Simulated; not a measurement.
# Calculated with an electronic-structure code: Ag2Pd2Se3, relaxation

The command:

```bash
dft run input.yaml --threads 2 --pin off --max-ram 4096MiB --backend cpu --events-out ev --progress --plain --runs-dir out
```

The input file (plane waves):

```yaml
crystal:
  lattice:
    - [0.003218, 5.91378, -0.002092]
    - [5.91085, 0.003218, 0.007548]
    - [2.950222, 2.960387, -5.349679]
  atoms:
    - { symbol: Ag, position: [0.015711, 0.996132, 0.997111] }
    - { symbol: Ag, position: [0.746361, 0.195247, 0.501877] }
    - { symbol: Se, position: [0.575775, 0.123255, 0.226768] }
    - { symbol: Se, position: [0.867197, 0.860012, 0.75452] }
    - { symbol: Se, position: [0.178857, 0.622625, 0.191414] }
    - { symbol: Pd, position: [0.575699, 0.559544, 0.958832] }
    - { symbol: Pd, position: [0.248663, 0.751623, 0.442965] }
kpoints:
  mp_grid: { grid: [4, 4, 4], shift: [0.5, 0.5, 0.5] }
magnetization:
  spin_polarized: false
scf:
  occupations: { method: gaussian, width: 0.0866 }
  lower_state_search: "off"
hamiltonian:
  pseudopotentials: { kind: paw }
  xc: lda
basis:
  ecutwfc: 420
  fft_grid_basis: typed
relax:
  max_steps: 40
output:
  forces: true
  stress: true
  eigenvalues: true
  populations: true
  elf: true
  write_potential: true
  volumetric_format: npy
  dos:
    e_range: [-12, 8]
    de: 0.05
    projected: { site_lists: { Ag: [Ag], Pd: [Pd], Se: [Se] } }
  bader: false
checkpoint:
  read: saved_state
```

Origin of the cell: a cell with a point defect, so it need not be a known compound.

The saved state is a converged single point of the same cell.

Steps:

| step | ΔF (meV/atom) | max force component (eV/Å) | SCF iterations | step was |
| --- | --- | --- | --- | --- |
| 1 | 0.0 | 6.860 | 6 | accepted |
| 2 | -240.5 | 1.366 | 6 | accepted |
| 3 | -295.5 | 0.556 | 6 | accepted |
| 4 | -339.3 | 0.566 | 6 | accepted |
| 5 | -375.7 | 0.344 | 6 | accepted |
| 6 | -394.8 | 0.330 | 6 | accepted |
| 7 | -412.0 | 0.307 | 6 | accepted |
| 8 | -430.0 | 0.279 | 6 | accepted |
| 9 | -441.3 | 0.165 | 6 | accepted |
| 10 | -441.9 | 0.328 | 6 | accepted |
| 11 | -442.9 | 0.077 | 5 | accepted |
| 12 | -443.3 | 0.040 | 5 | accepted |
| 13 | -443.3 | 0.013 | 6 | accepted |
| 14 | -443.3 | 0.004 | 5 | accepted |

Before:

Space group P1 (No. 1); the run's cell has a = 5.914 Å, b = 5.911 Å, c = 6.789 Å, α = 64.29°, β = 64.11°, γ = 89.94°. Shortest distances: Pd–Se 1.96 Å, Ag–Se 2.34 Å, Ag–Pd 3.45 Å.

The relaxed structure.

Space group P1 (No. 1); the run's cell has a = 5.914 Å, b = 5.911 Å, c = 6.789 Å, α = 64.29°, β = 64.11°, γ = 89.94°. Shortest distances: Pd–Se 2.36 Å, Ag–Se 2.53 Å, Ag–Pd 2.87 Å, Pd–Pd 2.97 Å, Ag–Ag 3.04 Å, Se–Se 3.23 Å.

```yaml
crystal:
  lattice:
    - [0.00322, 5.91378, -0.00209]
    - [5.91085, 0.00322, 0.00755]
    - [2.95022, 2.96039, -5.34968]
  atoms:
    - { symbol: Ag, position: [0.90683, 0.82888, 0.15402] }
    - { symbol: Ag, position: [0.86799, 0.25601, 0.29548] }
    - { symbol: Se, position: [0.55575, 0.08727, 0.19948] }
    - { symbol: Se, position: [0.88541, 0.99726, 0.72616] }
    - { symbol: Se, position: [0.21792, 0.56337, 0.24808] }
    - { symbol: Pd, position: [0.66108, 0.55970, 0.98103] }
    - { symbol: Pd, position: [0.11329, 0.81594, 0.46924] }
```

```
Free energy lowered by  : 443.3 meV/atom
Final pressure          : -3.74 GPa
Relaxation steps listed : 14
```

Caveats: the SCF threshold is looser than advised for a stress; the given cell is far from equilibrium, with atoms too close or a volume far off; the k mesh is coarse if the cell is a metal.

It ran for 11 min on 2 threads of Arm Neoverse N1, on a shared host, peak memory 0.67 GiB, from a saved density.
